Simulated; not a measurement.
ZnSnP2, ordered on the zincblende lattice (P-4m2) with 4 atoms a cell (r2SCAN geometry), in the program:

```
Zn P Sn
1.0
     4.00522    0.00000    0.00000
     0.00000    4.00522    0.00000
     0.00000    0.00000    5.62997
Zn P Sn
1 2 1
Direct
  0.00000 0.00000 0.00000
  0.00000 0.50000 0.22692
  0.50000 0.00000 0.77308
  0.50000 0.50000 0.50000
```

G0W0@PBE with 495 empty bands, a screening cutoff of 180 eV and a 4×4×4 mesh (PAW, contour deformation) gives 1.052 eV over the mesh points, from a PBE gap of 0.556 eV; it sums over 513 bands with 505 plane waves in the screening and a wave cutoff of 420 eV. The G0W0 figures hold for the stated bands, cutoff and mesh and aren't extrapolated. Simulation only: spin-unpolarised, and no claim that this is the phase found in nature.

Problem. Estimate the gap with potentials of the kind norm-conserving.

Solution. 1.052 eV (0.000 eV), from a Kohn-Sham gap of 0.551 eV.

Problem. Estimate the gap with frequency model Godby-Needs pole.

Solution. 1.160 eV (+0.108 eV), from a Kohn-Sham gap of 0.556 eV.

No spin-orbit coupling is included; it can move band edges with weight on the heavy atoms by tenths of an eV.

With a shallow d shell on the cation, G0W0 converges slowly in bands and cutoff, so these values are in doubt.

Cost: 3 timed runs behind this (inputs of 4 atoms) took 44 to 70 s of wall time each, on one NVIDIA H100 GPU, with 2 threads of AMD EPYC 7R13 (Zen 3). The hosts were shared with other jobs. The program was a development build.
